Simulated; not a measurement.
# ThN (CrB-type structure)

The computed numbers are results of PBE, scalar-relativistic (no spin polarisation) in a plane-wave PAW code at 420 eV, 10×10×10 k-mesh, Gaussian smearing of 0.05 eV. The datasets are the program's generated set soft_2.

```
Th N
1.0
     1.73366   -7.06906    0.00000
     1.73366    7.06906    0.00000
     0.00000    0.00000    3.47060
Th N
2 2
Direct
  0.85077 0.14923 0.25000
  0.14923 0.85077 0.75000
  0.68338 0.31662 0.25000
  0.31662 0.68338 0.75000
```

The start was a prototype's sites filled with these elements. The Crystallography Open Database lists the compound in space group Fm-3m (rock salt), so this is a trial structure.

The cell above was scaled in volume, and shape and atoms were relaxed at each volume within its symmetry. Energies are counted from the cell above.

Cell and atoms are those of this level's equilibrium.

| V (Å³/atom) | ΔE (meV/atom) | P from the stress (GPa) |
| --- | --- | --- |
| 20.097 | 11.28 | 3.25 |
| 20.416 | 5.77 | 2.27 |
| 20.841 | 1.37 | 1.06 |
| 21.267 | 0.00 | 0.01 |
| 21.692 | 1.23 | -0.94 |
| 22.117 | 4.80 | -1.73 |
| 22.755 | 13.64 | -2.63 |
| 23.393 | 25.37 | -3.23 |

Task: Do the energies and the pressures agree? Compare −ΔE/ΔV between neighbouring points (1 meV/Å³ = 0.1602 GPa) with the mean of their pressures.

Result: 
| interval (Å³/atom) | −ΔE/ΔV (GPa) | mean P (GPa) |
| --- | --- | --- |
| 20.10 to 20.42 | 2.8 | 2.8 |
| 20.42 to 20.84 | 1.7 | 1.7 |
| 20.84 to 21.27 | 0.5 | 0.5 |
| 21.27 to 21.69 | -0.5 | -0.5 |
| 21.69 to 22.12 | -1.3 | -1.3 |
| 22.12 to 22.76 | -2.2 | -2.2 |
| 22.76 to 23.39 | -2.9 | -2.9 |
They differ by 0.04 GPa at most.

Task: What do the two routes give for V0, B0 and B0′?

Result: A third-order Birch–Murnaghan fit of the energies: V0 = 21.26 Å³/atom, B0 = 49 GPa, B0′ = 7.2. A polynomial of P in ln V, with B = −dP/d ln V at P = 0: V0 = 21.27 Å³/atom, B0 = 50 GPa, B0′ = 5.8. The two B0′ disagree, so these points don't fix it: the range is narrow, and mesh and smearing noise enter a third derivative strongly.

B0·V0 = 49.3 GPa × 21.26 Å³ = 6.54 eV/atom sets the scale: near the minimum ΔE ≈ ½ B0 V0 x², with x = V/V0 − 1, and a pressure of 0.5 GPa squeezes the volume by about 1 %. At the ends of the curve: x = −5.5 % predicts 9.7 meV/atom and the run gives 11.3; x = +10.1 % predicts 33.1 meV/atom and the run gives 25.4. The curve is steeper than the parabola on the compressed side and flatter on the expanded side: the bulk modulus rises with pressure.

For elements this heavy, spin–orbit coupling would shift levels and gaps; it isn't included here. The run is a metal.

Wall time of the runs with 4 atoms in the input, where recorded: PBE single point, 70 s; PBE fixed-volume relaxation (7 runs), 76 s to 2 min each. They ran on 2 threads of Arm Neoverse V1. Launch command: `dft run input.yaml --threads 2 --pin off --max-ram 3072MiB --backend cpu --events-out ev --progress --plain --runs-dir out`. Each time covers all that its run computed. The hosts were shared, so the times are rough. The program was a development build.
